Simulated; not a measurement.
BaO built on the CsCl prototype, relaxed with r2SCAN: it is cubic, Pm-3m (No. 221); a = 3.319 Å in the conventional setting, 18.28 Å³ an atom. Ba has 8 O at 2.87 Å; O has 8 Ba at 2.87 Å. One-shot G0W0@PBE on a 6×6×6 mesh (contour deformation, no spin-orbit coupling), from a PBE gap of 1.858 eV over the mesh points (the G0W0 gap is direct on the mesh); the number N of bands summed and the screening cutoff rise together. These are computed values for a spin-unpolarised cell that may be hypothetical; none is a measurement.

| N | cutoff (eV) | 1000/N | G0W0 gap (eV) |
| --- | --- | --- | --- |
| 91 | 100 | 10.989 | 2.831 |
| 208 | 180 | 4.808 | 2.971 |

Lay a straight line in 1000/N through these rows.
The slope is -0.0227 eV per unit of 1000/N and the intercept 3.080 eV.

Predict the gap at N = 396 (260 eV).
3.080 + (-0.0227) × 2.525 = 3.023 eV; the run gives 3.068 eV, +0.045 eV from the line.

With that run's result added, what limit do the last two rows suggest?
Their slope is (3.068 − 2.971)/(2.525 − 4.808) = -0.0425, which meets 1/N = 0 at 3.18 eV, against 3.080 eV from the first line. The slope steepens, so 1/N isn't yet asymptotic and the true limit probably lies higher still; the k mesh isn't extrapolated.

Spin-orbit coupling is left out.

Run times: 3 timed runs behind this (inputs of 2 atoms) needed 17 to 40 s of wall time each, on one NVIDIA H100 GPU, with 2 threads of AMD EPYC 7R13 (Zen 3). The hosts were shared, so the times are rough. The program was a development build.
